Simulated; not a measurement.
SiSnCl₂, a cell with some sites substituted

```
Cl Si Sn
1.0
    -0.06074    3.50495    3.54054
     3.39533   -0.01841    3.49821
     3.38127    3.44856   -0.00435
Cl Si Sn
2 1 1
Direct
  0.32208 0.19904 0.18563
  0.66504 0.82913 0.79832
  0.42874 0.52662 0.56290
  0.05183 0.96235 0.02112
```

Level: r2SCAN, no spin polarisation; 500 eV; 5×5×5 (shifted by 0.5, 0.5, 0.5 steps) mesh; fermi-dirac occupations (width 0.1 eV); the program, fixed geometry.

Metal or insulator?

It is a metal, with about 2.7 states/eV a cell as the mean within 0.25 eV of the Fermi level, mostly Si p (48 %), Sn p (26 %) and Cl p (17 %).

Is the cell too large or too small?

The pressure is 10.9 GPa (compression positive), so with the atoms held at these fractions the cell would first expand; the forces are large, so a full relaxation may end otherwise. The principal stresses 0.6, 12.5, 19.6 GPa differ, so its shape would change too.

Describe some of the short contacts.

Cl–Sn at 2.52 Å: least valence density 0.40 e/Å³ and ELF 0.26 there. Cl–Cl at 2.59 Å: least valence density 0.31 e/Å³ and ELF 0.14 there. Cl–Si at 2.55 Å is left out, since its least density falls inside a PAW sphere. These are pseudo-fields; inside the PAW spheres they differ from the all-electron ones.

How is the charge shared?

Bader charges in e: Si +0.45, Sn +0.94, Cl -0.70. In the mean Sn gives up most and Cl takes most.

Origin: a cell with some sites substituted, so it need not be a known compound. Caveats: many states at the Fermi level without spin polarisation, so a magnetic state may lie lower; the k mesh is coarse if the cell is a metal; atoms or cell far from equilibrium.

Time and hardware: the run behind this (4 atoms in its input) took 58 s of wall time on 2 threads (processor not recorded). The program was a development build.
